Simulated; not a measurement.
BiF3 with Al replacing Bi — gradients around a point defect

Defect: Al replacing Bi, neutral cell, 32 atoms; a supercell of BiF3 (space group Pnma) built from a structure deposited in the COD, with the ions relaxed around the defect (PBE).

Space group Cm (No. 8); a = 9.6828, b = 14.0306, c = 8.1542 Å, β = 126.42°.

```csv
site,Wyckoff,site symmetry,x,y,z
Al,2a,m,0.3824,0.5000,0.5819
Bi2,2a,m,0.9694,0.5000,0.6308
Bi3,4b,1,0.3300,0.2523,0.8679
Bi5,2a,m,0.4197,0.5000,0.1644
Bi6,2a,m,0.8976,0.5000,0.0934
Bi7,4b,1,0.2928,0.2488,0.3758
F9,4b,1,0.7368,0.4011,0.8296
F10,4b,1,0.2264,0.4069,0.8466
F11,4b,1,0.3639,0.3505,0.6473
F12,4b,1,0.8957,0.3419,0.6662
F13,4b,1,0.3877,0.5816,0.4004
F14,4b,1,0.8654,0.5951,0.3373
F15,4b,1,0.0311,0.1466,0.1747
F16,4b,1,0.0338,0.6559,0.1662
F25,2a,m,0.1776,0.0000,0.4576
F26,2a,m,0.1636,0.5000,0.4634
F27,4b,1,0.2120,0.7491,0.0421
F29,2a,m,0.0601,0.5000,0.9803
F30,2a,m,0.0139,0.0000,0.8435
F31,4b,1,0.0821,0.2470,0.5382
```

One atom of each set is listed; the run and its k-mesh use a cell of 32 atoms with edges of 8.52, 8.15, 9.61 Å.

Level of theory: DFT, r2SCAN, plane waves and PAW, scalar-relativistic, 500 eV cutoff, Γ-centred 3×3×3 k-points, Fermi–Dirac smearing 0.01 eV.

C_Q = eQV_zz/h, which is 24.18 MHz for Q = 1 b and V_zz = 10²¹ V/m²; η = (V_xx − V_yy)/V_zz.

Moments used: Q(27Al) = 146.6 mb; Q(209Bi) = -516.0 mb. A dash for C_Q marks nuclei without such a moment.

The last gradient column comes from a run on the pure host: its own cell of 16 atoms at the same lattice, r2SCAN, 4×4×6 k-points, ions relaxed with PBE. Small differences can come from the two k-meshes.

Question: What gradients do the nuclei at and around the defect feel?

Answer: The run is not spin-polarised.

```csv
site,atoms alike,distance (Å),V_zz (10²¹ V/m²),η,C_Q (MHz),V_zz (η) in the pure host
Al,1,0.00,-3.52,0.56,-12.5,Bi 9.34 (0.56)
F30,1,1.72,10.17,0.53,–,9.04 (0.69)
F26,1,1.73,7.79,0.89,–,9.04 (0.69)
F13,2,1.90,7.51,0.84,–,-6.71 (0.61)
F11,2,2.20,-6.35,0.47,–,-6.71 (0.61)
F9,2,3.09,7.63,0.70,–,-6.71 (0.61)
F10,2,3.54,-6.57,0.50,–,-6.71 (0.61)
F25,1,3.55,11.91,0.25,–,9.04 (0.69)
Bi5,1,3.63,27.7,0.45,-346,9.34 (0.56)
F16,2,3.75,-6.39,0.54,–,-6.71 (0.61)
Bi7,2,3.78,17.67,0.53,-220,9.34 (0.56)
F29,1,3.95,-8.30,0.85,–,9.04 (0.69)
Bi3,2,4.38,11.72,0.85,-146,9.34 (0.56)
F12,2,4.84,-6.90,0.33,–,-6.71 (0.61)
```

The nearest sites are listed, then the nearest (where missing) and the farthest of each element: 14 of 20 sites, with |V_zz| up to 18.40 on the others.

Against the pure host, among the host's own atoms, the gradient tensor moves most on Bi5 at 3.63 Å, by 26.2 along its most changed direction (V_zz from 9.34 to 27.7); on F12, the farthest listed (4.84 Å), it moves by 1.60. On F13, F9 and F29 the largest value lies along another axis than in the host, so the two V_zz can't be compared directly.

The impurity has 6 F at 1.72–2.20 Å. It stands 0.6 Å off the host's site.

The defect repeats with the cell of 32 atoms, so it feels its images. F12 lies about as near to a second image as to the first, so V_zz and η there (zeros too) aren't those beside a lone defect. The relaxation keeps the site symmetry m of the start, so the impurity can move only within its mirror plane; a start off the site could end lower. Spin–orbit coupling is left out, which by the program's warning shifts gradients at and beside Bi by some per cent, and by up to a factor of two. With these PAW files V_zz is typically within 2 to 3 % of all-electron values, but misses above 10 % occur on Al. Where η is near 1 the sign of V_zz means little. At these positions the forces reach 0.3 eV/Å with r2SCAN.

Time and hardware: of two timed runs behind this (inputs of 16 to 32 atoms), the shorter needed 63 s of wall time and the longer 6.3 min, on 1 to 4 threads of Arm Neoverse N1 or Arm Neoverse V1. Launch command of the longer: `dft run input.yaml --threads 1 --pin off --max-ram 3072MiB --backend cpu --events-out ev --progress --plain --runs-dir out`. The machines were shared with other jobs. The program was a development build.
